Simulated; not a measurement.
Polymorphs and borrowed structures of C

C was placed in 3 structures, borrowed from other compounds or built from prototypes, and relaxed with PBEsol and then r2SCAN+rVV10, symmetry kept. Energies are static, from a final single point; gaps are the least over its mesh and special points. The cells were built from prototypes, so some may not be known phases; spin polarisation is off.

```tsv
start	ends in	volume (Å³/atom)	energy, r2SCAN+rVV10 (meV/atom)	gap, r2SCAN+rVV10 (eV)	shaken (PBEsol)
diamond	Fd-3m	5.63	0	4.34	returns (16 atoms)
4H polytype	P6_3/mmc	5.64	11	4.77	returns (16 atoms)
lonsdaleite	P6_3/mmc	5.64	28	3.53	returns (16 atoms)
```
Energies count from the lowest cell; the last column tells what a randomly displaced small cell does when relaxed without symmetry, which tests only the distortions that fit it.

Of the symmetric cells the lowest is the one started from diamond, which ends in Fd-3m (No. 227), 11 meV an atom below the next (4H polytype). Other structures, not tried here, could lie lower.

The cells in order of energy (the first three):
- diamond: Fd-3m, 5.63 Å³ an atom. C is surrounded by 4 C at 1.54 Å.
- 4H polytype: P6_3/mmc, 5.64 Å³ an atom. C is surrounded by 4 C at 1.54 Å; C is surrounded by 4 C at 1.54–1.56 Å.
- lonsdaleite: P6_3/mmc, 5.64 Å³ an atom. C is surrounded by 4 C at 1.54–1.56 Å.

The lowest symmetric cell:
```xyz
2
Lattice="0.0000 1.7789 1.7789 1.7789 0.0000 1.7789 1.7789 1.7789 0.0000" Properties=species:S:1:pos:R:3 pbc="T T T"
C     0.0000    0.0000    0.0000
C     0.8895    0.8895    0.8895
```

Wall times: r2SCAN+rVV10 single point (3 runs, 2 to 8 atoms), 1.3 to 4.3 s each on 2 threads; r2SCAN+rVV10 relaxation (3 runs, 2 to 8 atoms), 2.6 to 16 s each on 2 threads; PBEsol relaxation (6 runs, 2 to 16 atoms), 1.3 to 76 s each on 2 threads, plus one NVIDIA H100 GPU for 3 of the runs. They ran on 2 threads of AMD EPYC 7R13 (Zen 3), plus one NVIDIA H100 GPU for 3 of the runs. This isn't a like-for-like benchmark. The hosts were shared, so the times are rough. The program was a development build.
